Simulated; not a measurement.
This guess for ScAl3N3 is about to be relaxed.

```xyz
7
Lattice="5.6148 -1.6827 0.0000 5.6148 1.6827 0.0000 -0.9191 0.0000 5.8230" Properties=species:S:1:pos:R:3 pbc="T T T"
Sc   10.1938    0.0000    1.8300
Al    7.2241    0.0000    3.3857
Al    4.0423    0.0000    4.7055
Al    2.1617    0.0000    0.1960
N     0.0071    0.0000    0.0966
N     8.1707    0.0000    1.5308
N     5.2061    0.0000    2.8129
```

Method: DFT PBE, scalar-relativistic, plane waves, PAW. Cutoff 420 eV, Gaussian smearing, Γ-centred meshes. Cell and atoms relax first on a coarse mesh, the cell is then made exact in the group found at 0.06 to 0.08 Å, and last on a converged mesh; the steps can't lower the symmetry of their start. No spin polarisation.

A guess keeps its type if space group and coordination stay and the shape of the cell changes little (axis ratios within about 15 %, angles within 6°); the volume may change.

Problem. Does this structure survive the relaxation?

Solution. It keeps its type. The symmetry stays Cm (No. 8). The volume per atom shrinks by 15.5 %, from 15.7 to 13.3 Å³. The shortest distance goes from 2.02 Å (Sc–N) to 1.88 Å (Al–N). Counting neighbours within 15 % of an atom's shortest distance, the start has Al 2/3, N 4, Sc 4 and the end Al 2/3, N 4, Sc 4.

Energies over the elements count from the elements' standard structures at the same level (N₂ as a molecule), with no fitted energy shifts.

Problem. At what energy does it end?

Solution. −0.91 eV/atom. It lies below the elements, which doesn't yet make it stable against other compounds or structures.

The last run used a 10×10×6 mesh (in the run's order of axes) for its 7-atom cell and Gaussian smearing of 0.10 eV. Symmetry constrained the relaxation, so the result can be a saddle point.

In counts of neighbours, a slash parts the counts of unlike sites.

Wall time of the runs with 7 atoms in the input, where recorded: PBE single point (2 runs), 58 s each; PBE cell relaxation (2 runs), 64 s to 5.4 min each. They ran on one thread of Arm Neoverse V1. Launch command: `dft run input.yaml --threads 1 --pin off --max-ram 2560MiB --backend cpu --events-out ev --progress --plain --runs-dir out`. This isn't a like-for-like benchmark. The hosts were shared, and the program was a development build.
